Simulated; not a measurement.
Level of theory: DFT PBE, scalar-relativistic, plane waves, PAW. Settings: cutoff 420 eV, Γ-centred meshes spaced at most about 0.3 Å⁻¹, and about 0.25 Å⁻¹ or finer for metals (2π included), Gaussian smearing. No spin polarisation.

Each guess is relaxed in cell and atoms at zero pressure, on a coarse mesh first where it starts far from rest and then on a converged one. The steps can't lower the symmetry of the start, but it can rise. Energies are static (0 K, no zero-point motion).

Two unrelaxed guesses for Na₃HfO:

A.

```yaml
crystal:
  lattice:
    - [4.95338, 0.00000, 0.00000]
    - [-2.47669, 4.28975, 0.00000]
    - [0.00000, 0.00000, 4.63938]
  atoms:
    - { symbol: Na, position: [0.50000, 0.00000, 0.87913] }
    - { symbol: Na, position: [0.00000, 0.50000, 0.87913] }
    - { symbol: Na, position: [0.50000, 0.50000, 0.87913] }
    - { symbol: Hf, position: [0.00000, 0.00000, 0.62400] }
    - { symbol: O, position: [0.00000, 0.00000, 0.94205] }
```

B.

```yaml
crystal:
  lattice:
    - [4.17539, 0.00000, 0.00000]
    - [0.00000, 2.99480, 3.00547]
    - [0.00000, -2.99480, 3.00547]
  atoms:
    - { symbol: Na, position: [0.00000, 0.53341, 0.02870] }
    - { symbol: Na, position: [0.00000, 0.02870, 0.53341] }
    - { symbol: Na, position: [0.50000, 0.03430, 0.03430] }
    - { symbol: Hf, position: [0.50000, 0.51195, 0.51195] }
    - { symbol: O, position: [0.00000, 0.99964, 0.99964] }
```

**Question.** Where do they end, and which end is lower?

**Answer.** A ends lower, by 0.76 eV/atom. A: P6mm at 19.7 Å³/atom → P6/mmm at 30.2 Å³/atom; B: Amm2 at 15.0 Å³/atom → Pm-3m (antiperovskite type) at 21.4 Å³/atom. Counting Hf or Na atoms around O (for each partner element, those within 1.25 times its shortest distance or 1.15 times the sum of covalent radii, where it is the nearest in units of that sum or under 1.3), the end of A has O 2 and the end of B has O 6. End of A. Conventional cell: a = 6.663 Å, c = 3.928 Å. Na is surrounded by 4 Na at 3.33 Å, 2 O at 3.33 Å, 4 Hf at 3.87 Å and 2 Na at 3.93 Å; Hf has 2 O at 1.96 Å, 12 Na at 3.87 Å and 2 Hf at 3.93 Å; around O lie 2 Hf at 1.96 Å and 6 Na at 3.33 Å. End of B. Conventional cell: a = 4.750 Å. Around Na lie 2 O at 2.38 Å, 4 Hf at 3.36 Å and 8 Na at 3.36 Å; around Hf lie 12 Na at 3.36 Å; O is surrounded by 6 Na at 2.38 Å.

Ends held by symmetry can be saddle points. Spin–orbit coupling, which can matter for Hf, is left out. A magnetic state wasn't ruled out in cells without spin, among them P6/mmm, Pm-3m.
